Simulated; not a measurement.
## CoTe2: from a trial structure to a relaxed crystal

The calculation used an electronic-structure code, DFT PBE, scalar-relativistic, plane waves, PAW. Cutoff 420 eV, Γ-centred k mesh, Gaussian smearing, collinear spin, first started from parallel moments.

The start puts CoTe2 on the CaC2 structure type (I4/mmm, No. 139), with Co in place of Ca, Te in place of C, at a guessed volume.

```
Co Te
1.0
    -2.18850    2.18850    3.58937
     2.18850   -2.18850    3.58937
     2.18850    2.18850   -3.58937
Co Te
1 2
Cartesian
  0.0000 0.0000 0.0000
  0.0000 0.0000 4.2570
  0.0000 0.0000 2.9217
```

Cell and atoms relax at zero pressure; the relaxation can't lower the symmetry of the start. After a coarse first stage the cell is made exact in the group found at 0.06 Å.

The zero of energy is the elements' standard structures at the same level; no fitted shifts are applied.

**Question.** What does it relax into?

**Answer.** It keeps I4/mmm (No. 139), but not the shape of the type it started on. Conventional cell: a = 3.197 Å, c = 13.658 Å. Co has 8 Te at 2.78 Å and 4 Co at 3.20 Å; around Te lie 4 Co at 2.78 Å and 5 Te at 3.20–3.24 Å.

```
Co Te
1.0
    -1.59843    1.59843    6.82923
     1.59843   -1.59843    6.82923
     1.59843    1.59843   -6.82923
Co Te
1 2
Direct
  0.00000 0.00000 0.00000
  0.61870 0.61870 0.00000
  0.38130 0.38130 0.00000
```

**Question.** What are its volume, energy, gap and moment?

**Answer.** The volume per atom is 23.3 Å³ and the density is 7.5 g/cm³. The energy over the elements is 0.25 eV/atom and the gap on the 20×20×20 mesh is 0 eV (a metal). The net moment per atom is 0.23 μB and the largest site moment is 0.71 μB.

The final run used a 20×20×20 mesh on its 3-atom cell and 0.10 eV smearing. The k mesh leaves about 4 meV/atom of noise in metals. Weakly bound directions are ill-defined at this level, which has no dispersion term. Spin–orbit coupling is left out. Symmetry constrained the relaxation, so the result can be a saddle point.

Cost: 3 runs of about 18 core-minutes in all, on Arm Neoverse V1 (shared hosts).